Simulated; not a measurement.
# AlN: strong compression

The task here is to estimate one member of a computed series from the others.

Computed with an electronic-structure code (DFT r²SCAN, with the methods named in each step, unless a step's input says otherwise).

### The structure to begin with

The structure is cubic, space group F-43m (No. 216). The conventional cell has a = 4.370 Å, b = 4.370 Å, c = 4.370 Å, α = 90.00°, β = 90.00°, γ = 90.00°. Al (site symmetry -43m) is surrounded by 4 N at 1.89 Å. N (site symmetry -43m) is surrounded by 4 Al at 1.89 Å.

Coordinates:

```xyz
2
Lattice="0.0000 2.1849 2.1849 2.1849 0.0000 2.1849 2.1849 2.1849 0.0000" Properties=species:S:1:pos:R:3 pbc="T T T"
Al    0.0000    0.0000    0.0000
N     1.0924    1.0924    1.0924
```

Whether this phase is the stable one at these pressures isn't tested.

Atoms are numbered in the order of the input: Al1, N2.

Set-up of the first run:

Contents of input.yaml:

```yaml
crystal:
  lattice:
    - [0.0, 2.1848810405, 2.1848810405]
    - [2.1848810405, 0.0, 2.1848810405]
    - [2.1848810405, 2.1848810405, 0.0]
  atoms:
    - { symbol: Al, position: [0.0, 0.0, 0.0] }
    - { symbol: "N", position: [0.25, 0.25, 0.25] }
kpoints:
  mp_grid: { grid: [15, 15, 15] }
  band_path:
    path:
      - [0.0, 0.0, 0.0]
      - [-0.5, -0.5, 0.0]
      - [-0.375, -0.375, 0.25]
      - [-0.375, 0.0, 0.375]
      - [0.0, 0.0, 0.0]
      - [0.0, 0.0, 0.5]
      - [-0.5, -0.25, 0.25]
      - [-0.5, -0.5, 0.0]
    npoints: 14
scf:
  occupations: { method: fermi_dirac, width: 0.08 }
hamiltonian:
  xc: r2scan
  pseudopotentials: { kind: all_electron, lapw: { basis_error: 0.001 } }
output:
  forces: true
  stress: true
  eigenvalues: true
  populations: true
  dos: { projected: true, de: 0.2, e_range: [-14, 8] }
```

Run with:

```
> dft run input.yaml --threads 1 --pin off --max-ram 2048MiB --backend cpu --events-out ev --progress --plain --runs-dir out
```

Among the steps run: The reference volume, LAPW; Volume scaled by 1, crystal datasets; Volume scaled by 0.94, LAPW; Volume scaled by 0.88, LAPW; Volume scaled by 0.8, LAPW; Volume scaled by 0.72, LAPW; Volume scaled by 0.64, LAPW; Volume scaled by 0.55, LAPW; Volume scaled by 0.55, crystal datasets.

One of the session's tables, all rows but one given; the rest of the session is left out.

 The rows PAW, 0.55 and PAW (partial_waves polarizable), 0.55 agree to the last digit and may rest on the same set-up.

```
                         method  volume over the first  volume (Å³/atom)  pressure (GPa)  gap on the k mesh (eV)
                           LAPW                      1            10.430            0.05                    4.01
                           LAPW                   0.94             9.804           14.70                    4.06
                           LAPW                   0.88             9.178           34.36                    4.11
                           LAPW                    0.8             8.344           71.75                    4.16
                           LAPW                   0.72             7.510          128.60                    4.19
                           LAPW                   0.64             6.675          217.27                    4.19
                           LAPW                   0.55             5.736          384.23                    4.12
                            PAW                      1            10.430            0.00                    4.01
                            PAW                   0.94             9.804           14.66                    4.06
                            PAW                   0.88             9.178           34.30                    4.11
                            PAW                    0.8             8.344           71.55                    4.16
                            PAW                   0.72             7.510          127.98                    4.19
                            PAW                   0.64             6.675          215.65                    4.20
                            PAW                   0.55             5.736          380.20                    4.14
PAW (partial_waves polarizable)                   0.55             5.736          380.20                    4.14
               crystal datasets                      1            10.430            0.05                    4.01
               crystal datasets                   0.55                 ?               ?                       ?
```

Q: Estimate the row for crystal datasets, 0.55 from the others.

As computed: volume (Å³/atom): 5.736; pressure (GPa): 384.24; gap on the k mesh (eV): 4.12.

Limits of these values: Rows by PAW come from runs of the same series that aren't printed here. Warnings in the runs' records: crystal datasets made.

Run times: 18 timed runs behind this (inputs of 2 atoms) needed 3.8 to 35 s of wall time each (median 25 s), on one thread of Arm Neoverse V1. The hosts were shared, so the times are rough. The program was a development build.
